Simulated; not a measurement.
**Polymorphs of Si3N2**

Method: DFT PBE, scalar-relativistic, plane waves, PAW. All cells share a 420 eV cutoff and Γ-centred k meshes spaced at most about 0.3 Å⁻¹ (about 0.25 or finer for metals, 2π included). No spin polarisation.

Formation energies are uncorrected and refer to the elements' standard structures at the same level (N₂ as a molecule).

Temperature and zero-point effects are left out. Only the structures computed here compete, so a lower one can exist. Weakly bound directions are ill-defined at this level, which has no dispersion term (P-3m1, R-3m at 11.9 Å³/atom, P-4m2), and this can change margins and order among such cells.

Invented guesses were relaxed alike, and ends that match in structure were merged. ΔE counts from the first row. Coordination counts N atoms around Si (those within 1.25 times the shortest such distance or 1.15 times the sum of covalent radii; the shortest distance is added where it is long for a bond; a slash parts the counts of unlike sites). The ends were matched against large subsets of the Crystallography Open Database and the Materials Project, so a missing match doesn't prove that a structure is unreported.

| # | reached from | type and space group | atoms | Å³/atom | coordination | ΔE (meV/atom) | gap on mesh (eV) | in databases |
| --- | --- | --- | --- | --- | --- | --- | --- | --- |
| 1 | anti-A-type sesquioxide type (P-3m1) | P-3m1 (No. 164) | 5 | 13.4 | Si 3/6 from 3.3 Å | 0 | 0.00 | no match |
| 2 | a relaxed cell, shaken at random and relaxed again | I4/mmm (No. 139) | 5 | 10.4 | Si 5/8 from 3.3 Å | 101 | 0.00 | no match |
| 3 | anti-tetradymite type (R-3m) | R-3m (No. 166) | 5 | 11.9 | Si 3/6 from 3.0 Å | 178 | 0.00 | no match |
| 4 | Ni3S2 type (R32) | R32 (No. 155) | 5 | 13.3 | Si 2 | 382 | 0.00 | no match |
| 5 | P2Rh3 type (P-4m2) | P-4m2 (No. 115) | 5 | 10.8 | Si 4 from 3.1 Å/5 | 412 | 0.00 | no match |
| 6 | anti-corundum type (R-3c), changed on relaxing | R-3m (No. 166) | 5 | 12.6 | Si 2 | 778 | 0.00 | no match |

The lowest: Space group P-3m1 (No. 164), trigonal, a = 2.860 Å, c = 9.440 Å. Around Si on a site of symmetry -3m lie 12 Si at 2.76–2.86 Å; around Si on a site of symmetry 3m lie 3 N at 1.76 Å and 9 Si at 2.76–2.86 Å; N has 3 Si at 1.76 Å. Its energy over the elements is −0.25 eV/atom. Whether it is stable depends on the other phases of the system, which aren't compared here. An observed structure of this formula, if there is one, may be missing.

```xyz
5
Lattice="2.8603 0.0000 0.0000 -1.4302 2.4771 0.0000 0.0000 0.0000 9.4398" Properties=species:S:1:pos:R:3 pbc="T T T"
Si    0.0000    0.0000    0.0000
Si    0.0000    1.6514    7.2316
Si    1.4302    0.8257    2.2082
N     0.0000    1.6514    2.8089
N     1.4302    0.8257    6.6309
```

The second: Space group I4/mmm (No. 139), tetragonal, a = 2.727 Å, c = 14.025 Å. Si on a site of symmetry 4/mmm is surrounded by 2 Si at 2.39 Å and 4 Si at 2.73 Å; around Si on a site of symmetry 4mm lie 5 N at 1.95 Å and 1 Si at 2.39 Å; N is surrounded by 5 Si at 1.95 Å. Counting N atoms around Si, the first has Si 3/6 from 3.3 Å and the second has Si 5/8 from 3.3 Å. The second holds Si–Si units of three or more atoms (shortest 2.39 Å); in the first the shortest Si–Si distance is 2.76 Å, near bonding range too. Shaken at random and relaxed again, row 5 falls into row 2, 0.31 eV/atom lower, so it is a saddle point or a shallow minimum. Cells without such a test can be saddle points. Some structure types and database cells were kept out of the candidates from the start, so a known form may be missing.
